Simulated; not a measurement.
Theory: DFT PBE, scalar-relativistic, plane waves, PAW. Settings of the last relaxation (8-atom cell): 420 eV, 8×8×8 k points, Gaussian smearing of 0.01 eV, no spin polarisation.

Formation energies are uncorrected and count from the elements' standard states at the same level.

Q: Find a candidate orthorhombic narrow-gap semiconductor that holds O and 1 more element, with a gap near 0.3 eV, a formation energy near −0.90 eV/atom and about 22 Å³ per atom, in a cell of 8 atoms.

A: CdO, space group Fddd (No. 70). Cd has 2 O at 2.15 Å and 2 O at 2.30 Å; around O lie 2 Cd at 2.15 Å and 2 Cd at 2.30 Å.

```
Cd O
1.0
     0.00000    4.85675    5.17485
     3.50189    0.00000    5.17485
     3.50189    4.85675    0.00000
Cd O
4 4
Cartesian
  3.5019 6.5046 5.1749
  3.5019 3.2089 5.1749
  5.2528 5.6372 7.7623
  5.2528 8.9330 7.7623
  5.2528 7.2851 9.3655
  5.2528 7.2851 6.1591
  3.5019 4.8568 3.5717
  3.5019 4.8568 6.7780
```

The volume per atom is 22.00 Å³, the density is 4.85 g/cm³ and the formation energy is −0.902 eV/atom. The gap on the 8×8×8 mesh of the 8-atom cell is 0.26 eV.

It was reached by relaxing an invented guess, and it needn't be the stable form of this composition. Other answers may fit too; this one was computed.

Kohn–Sham gaps at this level usually fall short of measured ones. Small gaps are read on the mesh alone, and bands can cross between its points. Symmetry constrained the relaxation, so the result can be a saddle point.

Wall-clock times with 8 atoms in the input, where recorded: PBE single point, 3.8 s; PBE cell relaxation (2 runs), 52 s to 4 min each. They ran on one thread of Intel Xeon 6975P-C (Granite Rapids). Launch command: `dft run input.yaml --threads 1 --pin off --max-ram 2560MiB --backend cpu --events-out ev --progress --plain --runs-dir out`. Each time covers all that its run computed. The hosts were shared, so the times are rough. The program was a development build.
